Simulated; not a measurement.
# Two self-consistent states of FeAs, rocksalt type

Aim: solve FeAs, rocksalt type (a borrowed structure type, volume estimated) from each of its saved states, at one geometry and mesh, and see which is lowest and how they differ.

Program: an electronic-structure code. Level of theory: DFT, r2SCAN, plane waves, PAW. These are calculated values, not measurements.

**1. The structure**

It takes space group Fm-3m (No. 225, cubic). Conventional cell: a = 5.091 Å, b = 5.091 Å, c = 5.091 Å, α = 90.00°, β = 90.00°, γ = 90.00°. Fe (site symmetry m-3m) is surrounded by 6 As at 2.55 Å. As (site symmetry m-3m) is surrounded by 6 Fe at 2.55 Å.

Coordinates:

```
CELL_PARAMETERS angstrom
5.09146 2.54573 2.54573
2.54573 5.09146 2.54573
2.54573 2.54573 5.09146
ATOMIC_POSITIONS crystal
Fe 0.00000 0.00000 0.00000
Fe 0.50000 0.50000 0.50000
As 0.25000 0.25000 0.25000
As 0.75000 0.75000 0.75000
```

The states: A, Fe1 up, Fe2 up (collinear spin); B, Fe1 up, Fe2 down (collinear spin). Each run reads its own saved solution as saved_state.

**2. Run from state A**

input.yaml reads:

```yaml
crystal:
  lattice:
    - [5.09146173, 2.54573086, 2.54573086]
    - [2.54573086, 5.09146173, 2.54573086]
    - [2.54573086, 2.54573086, 5.09146173]
  atoms:
    - { symbol: Fe, position: [0.0, 0.0, 0.0], spin: 5.0 }
    - { symbol: Fe, position: [0.5, 0.5, 0.5], spin: 5.0 }
    - { symbol: As, position: [0.25, 0.25, 0.25] }
    - { symbol: As, position: [0.75, 0.75, 0.75] }
  symmetry: { detect: false, time_reversal: true }
kpoints:
  mp_grid: { grid: [6, 6, 6], shift: [0, 0, 0] }
magnetization:
  spin_polarized: true
scf:
  occupations: { method: fermi_dirac, width: 0.0498 }
  lower_state_search: "off"
  max_iter: 200
hamiltonian:
  pseudopotentials: { kind: paw }
  xc: r2scan
basis:
  ecutwfc: 500
  fft_grid_basis: typed
output:
  forces: true
  stress: true
  eigenvalues: true
  bader: true
  populations: true
  elf: true
  write_potential: true
  volumetric_format: npy
  dos:
    e_range: [-12, 8]
    de: 0.05
    projected: { site_lists: { As: [As], Fe: [Fe] } }
  write_density: true
checkpoint:
  read: saved_state
```

Launch:

```
$ dft run input.yaml --threads 1 --pin off --max-ram 2560MiB --backend cpu --events-out ev --progress --plain --runs-dir out
```

Log, cut to the lines that bear on the results:

```text
Warning: RAYON_NUM_THREADS=1 ignored (pool sized by the plan → 1); use --threads N
[...]
Pseudopotentials: kind: paw
Pseudopotential: Fe, paw, valence charge 16, recommended cutoff 500 eV (meta_gga), Fe.paw
Pseudopotential: As, paw, valence charge 15, recommended cutoff 500 eV (meta_gga), As.paw
Functional definition: r2SCAN
[...]
Crystal: 4 atoms, lattice volume = 65.993 Å³
Basis set: ecut = 500 eV, 1701 PW (Γ), exchange–correlation on 192×192×192 points (64 copies of the dense FFT grid, shifted against one another)
Bands: 44, of which v1, the nominal top of the filled ones, is band 31 counted from 1 (30 counted from 0)
Symmetry: 1 space group operations
k-points: 112 of 216 (time reversal used)
[...]
Starting moments: Σ|m| = 10 μB on 2 of 4 sites; this step starts from the density that it was given
[...]
SCF iter   1: F=-18700.009432 eV  HF=-18699.406522 eV  |F-HF|=6.03e-1  |Δ(HF+E_count)|=         —  Δρ=1.29e-2 (↑3.10e-3 ↓1.29e-2)  dr2=7.21e-3  dr2_τ=2.21e-3  dr2_m=2.92e-2  M=6.154 μB ∫|m|=6.475 μB  β_m=0.30  ethr=1.18e-5  ⟨swp⟩=2.1  Hψ=53998  notcnv=0
[...]
spin=Collinear: Kerker preconditioning applied to the charge; magnetization (m = ρ↑ − ρ↓) channel mixes plain (no charge-response kernel on spin).
[...]
spin-set hold released at iteration 7 (settled: charge residual and site-moment steps within their bounds): the magnetisation degrees of freedom join the quasi-Newton model from the next iteration; the mixer history was flushed
[...]
SCF converged after 14 iterations
Magnetization: 6.1200 μB (34.0600 up, 27.9400 down)
Absolute magnetization: 6.4875 μB (∫|ρ↑−ρ↓|, with the PAW one-centre terms)
Spin contamination: 0.2675 ħ² per cell (⟨S²⟩ above its minimum at these occupations)
Per-site moments (μB) at R_I (Å): [(2.9914599459100097, 1.0501139828437498), (3.0578234041064443, 1.0501139828437498), (-0.04212806467220779, 1.0501139828437498), (-0.04212808285157149, 1.0501139828437498)]
Free energy (F): -18700.047469 eV
[...]
E sigma→0 (E₀):  -18700.036678 eV
Entropy (-TS):   -0.021584 eV (-5.396 meV/atom)
Fermi energy:    13.579319 eV
[...]
--- Forces (eV/Å), atoms counted from 1 ---
  atom   1  Fe    -0.00000001    -0.00000001     0.00000003
  atom   2  Fe    -0.00000002    -0.00000005     0.00000001
  atom   3  As    -0.02935527    -0.02519435    -0.02925904
  atom   4  As     0.02935529     0.02519433     0.02925904
[...]
--- Stress (GPa, compression-positive) ---
       -1.248804      -0.228194      -1.173116
       -0.228097      -2.450587      -0.227830
       -1.172892      -0.227790      -1.247558
  P = ⅓ Tr σ = -1.6490 GPa (-16.490 kbar)
--- Band table (eV; the first three rows and the last of 224) ---
[...]
--- Löwdin populations: 4 sites ---
  site symbol       q [e]    m [muB]
     0     Fe     15.1953     3.0516
     1     Fe     15.1805     3.1044
     2     As     15.6738    -0.0188
     3     As     15.6738    -0.0188
  spilling = 0.004461 (of n_electrons = 62.000000)
--- Bader charges: 4 sites ---
  site symbol  charge [e]  shift [e]    m [muB]
     0     Fe      0.7190     0.0032     3.0925
     1     Fe      0.7290     0.0031     3.1512
     2     As     -0.7240     0.0031    -0.0619
     3     As     -0.7240     0.0031    -0.0619
  estimated error of the sums over rays = 3.7e-4 e
```

Run time: 2.7 min. Hardware: 1 thread of AMD EPYC 9R45 (Zen 5), shared host; peak memory 1.3 GiB.

**3. What state A looks like**

States per cell by energy window, from dos.tsv and pdos.tsv (tetrahedra; eV from the Fermi level):

| from | to | total | up | down | As p | Fe s | Fe d |
| --- | --- | --- | --- | --- | --- | --- | --- |
| -8.0 | -7.0 | 0.01 | 0.01 | 0.00 | 0.00 | 0.00 | 0.00 |
| -7.0 | -6.0 | 0.98 | 0.82 | 0.17 | 0.56 | 0.13 | 0.26 |
| -6.0 | -5.0 | 2.85 | 1.63 | 1.22 | 1.66 | 0.17 | 0.92 |
| -5.0 | -4.0 | 4.38 | 3.73 | 0.65 | 1.07 | 0.03 | 3.20 |
| -4.0 | -3.0 | 5.28 | 3.82 | 1.46 | 1.16 | 0.06 | 3.97 |
| -3.0 | -2.0 | 3.92 | 1.84 | 2.08 | 1.57 | 0.11 | 2.09 |
| -2.0 | -1.0 | 1.74 | 1.27 | 0.46 | 0.84 | 0.08 | 0.70 |
| -1.0 | 0.0 | 2.81 | 0.94 | 1.87 | 0.72 | 0.06 | 1.91 |
| 0.0 | 1.0 | 4.80 | 1.01 | 3.78 | 1.02 | 0.13 | 3.44 |
| 1.0 | 2.0 | 3.18 | 0.71 | 2.47 | 0.98 | 0.09 | 1.96 |
| 2.0 | 3.0 | 1.37 | 0.27 | 1.10 | 0.53 | 0.07 | 0.65 |
| 3.0 | 4.0 | 0.97 | 0.23 | 0.74 | 0.37 | 0.17 | 0.32 |
| 4.0 | 5.0 | 0.67 | 0.42 | 0.25 | 0.13 | 0.27 | 0.05 |

Gathered by element (positive charge: electrons given up): Löwdin charges also hold the electrons that the projection spills.

| element | atoms | Bader charge (e) | Bader volume (Å³) | Löwdin charge (e) | Bader moment, size (μB) |
| --- | --- | --- | --- | --- | --- |
| Fe | 2 | +0.72 to +0.73 | 11.8 | +0.80 to +0.82 | 3.09 to 3.15 |
| As | 2 | -0.72 | 21.2 | -0.67 | 0.06 |

The Löwdin projection spills 0.4 % of the electrons and depends on the orbitals chosen; where it disagrees with Bader's partition, neither is an observable.

The main site moments: Fe1 up, Fe2 up.

**4. State B: the run**

input.yaml, as its differences from that of step 2:

```diff
@@ -7,8 +7,18 @@
     - { symbol: Fe, position: [0.0, 0.0, 0.0], spin: 5.0 }
-    - { symbol: Fe, position: [0.5, 0.5, 0.5], spin: 5.0 }
+    - { symbol: Fe, position: [0.5, 0.5, 0.5], spin: -5.0 }
     - { symbol: As, position: [0.25, 0.25, 0.25] }
     - { symbol: As, position: [0.75, 0.75, 0.75] }
-  symmetry: { detect: false, time_reversal: true }
 kpoints:
   mp_grid: { grid: [6, 6, 6], shift: [0, 0, 0] }
+  band_path:
+    path:
+      - [0.0, 0.0, 0.0]
+      - [0.5, 1.0, 0.5]
+      - [0.875, 1.25, 0.875]
+      - [1.125, 1.125, 0.75]
+      - [0.0, 0.0, 0.0]
+      - [1.0, 1.0, 1.0]
+      - [1.0, 1.25, 0.75]
+      - [0.5, 1.0, 0.5]
+    npoints: 20
 magnetization:
```

Launch:

```
$ dft run input.yaml --threads 1 --pin off --max-ram 2560MiB --backend cpu --events-out ev --progress --plain --runs-dir out
```

Log, cut to the lines that bear on the results:

```text
Warning: RAYON_NUM_THREADS=1 ignored (pool sized by the plan → 1); use --threads N
[...]
Pseudopotentials: kind: paw
Pseudopotential: Fe, paw, valence charge 16, recommended cutoff 500 eV (meta_gga), Fe.paw
Pseudopotential: As, paw, valence charge 15, recommended cutoff 500 eV (meta_gga), As.paw
Functional definition: r2SCAN
[...]
Crystal: 4 atoms, lattice volume = 65.993 Å³
Basis set: ecut = 500 eV, 1701 PW (Γ), exchange–correlation on 192×192×192 points (64 copies of the dense FFT grid, shifted against one another)
Bands: 44, of which v1, the nominal top of the filled ones, is band 31 counted from 1 (30 counted from 0)
Symmetry: 12 space group operations
Space group: R-3m (ITA 166), of the structure as read, at distance tolerance 4.0e-5 Å
Magnetic group: BNS 166.102 (UNI 1332), of the structure as read, at distance tolerance 4.0e-5 Å
k-points: 32 of 216
[...]
  atom   1  Fe    -0.00000000     0.00000000    -0.00000000
  atom   2  Fe     0.00000000     0.00000000     0.00000000
  atom   3  As    -0.00001452    -0.00001452    -0.00001452
  atom   4  As     0.00001452     0.00001452     0.00001452
[...]
--- Stress (GPa, compression-positive) ---
        2.192253       1.834955       1.834955
        1.834955       2.192253       1.834955
        1.834955       1.834955       2.192253
  P = ⅓ Tr σ = 2.1923 GPa (21.923 kbar)
--- Band table (eV; the first three rows and the last of 64) ---
[...]
--- Löwdin populations: 4 sites ---
  site symbol       q [e]    m [muB]
     0     Fe     15.0761     3.2677
     1     Fe     15.0761    -3.2676
     2     As     15.7847    -0.0000
     3     As     15.7847    -0.0000
  spilling = 0.004489 (of n_electrons = 62.000000)
--- Bader charges: 4 sites ---
  site symbol  charge [e]  shift [e]    m [muB]
     0     Fe      0.8140     0.0025     3.2957
     1     Fe      0.8140     0.0025    -3.2956
     2     As     -0.8140     0.0025     0.0000
     3     As     -0.8140     0.0025     0.0000
  estimated error of the sums over rays = 4.9e-4 e
```

Wall time 68 s (1 thread of AMD EPYC 9R45 (Zen 5), shared host); peak memory 1.2 GiB.

**5. State B: levels and charges**

Counts of states in windows (eV from the Fermi level; tetrahedra), total and projected:

| from | to | total | up | down | As p | Fe s | Fe d |
| --- | --- | --- | --- | --- | --- | --- | --- |
| -7.0 | -6.0 | 0.89 | 0.44 | 0.44 | 0.50 | 0.11 | 0.24 |
| -6.0 | -5.0 | 3.04 | 1.52 | 1.52 | 1.52 | 0.16 | 1.25 |
| -5.0 | -4.0 | 6.64 | 3.32 | 3.32 | 1.17 | 0.05 | 5.33 |
| -4.0 | -3.0 | 3.59 | 1.79 | 1.79 | 1.03 | 0.11 | 2.35 |
| -3.0 | -2.0 | 3.06 | 1.53 | 1.53 | 1.55 | 0.06 | 1.34 |
| -2.0 | -1.0 | 2.15 | 1.07 | 1.07 | 0.97 | 0.09 | 0.94 |
| -1.0 | 0.0 | 2.53 | 1.26 | 1.26 | 1.02 | 0.05 | 1.29 |
| 0.0 | 1.0 | 4.54 | 2.27 | 2.27 | 0.45 | 0.17 | 3.71 |
| 1.0 | 2.0 | 3.39 | 1.70 | 1.70 | 1.04 | 0.08 | 2.08 |
| 2.0 | 3.0 | 1.93 | 0.97 | 0.97 | 0.95 | 0.10 | 0.72 |
| 3.0 | 4.0 | 0.52 | 0.26 | 0.26 | 0.24 | 0.10 | 0.12 |
| 4.0 | 5.0 | 0.63 | 0.31 | 0.31 | 0.12 | 0.28 | 0.05 |

Gathered by element (positive charge: electrons given up): Löwdin charges also hold the electrons that the projection spills.

| element | atoms | Bader charge (e) | Bader volume (Å³) | Löwdin charge (e) | Bader moment, size (μB) |
| --- | --- | --- | --- | --- | --- |
| Fe | 2 | +0.81 | 11.5 | +0.92 | 3.30 |
| As | 2 | -0.81 | 21.5 | -0.78 | 0.00 |

Löwdin charges rest on a small set of atomic orbitals that misses 0.4 % of the electrons, so they need not add up to the cell's charge and can differ from Bader's even in sign.

The main site moments: Fe1 up, Fe2 down.

**6. Results**

| state | free energy (meV/atom) | largest site moment (μB) | size of the net moment (μB/cell) | gap (eV) | pressure (GPa) | largest force (eV/Å) | SCF cycles |
| --- | --- | --- | --- | --- | --- | --- | --- |
| A | 18.0 | 3.06 | 6.12 | metal | -1.6 | 0.05 | 14 |
| B | 0.0 | 3.25 | 0.00 | metal | 2.2 | 0.00 | 11 |

State B lies lowest, 18.0 meV per atom under state A. At the same volume their pressures differ by 3.8 GPa. Every run converged, so convergence alone does not show that a state is the lowest.

Caveats: the k mesh is coarse for a cell without a gap.
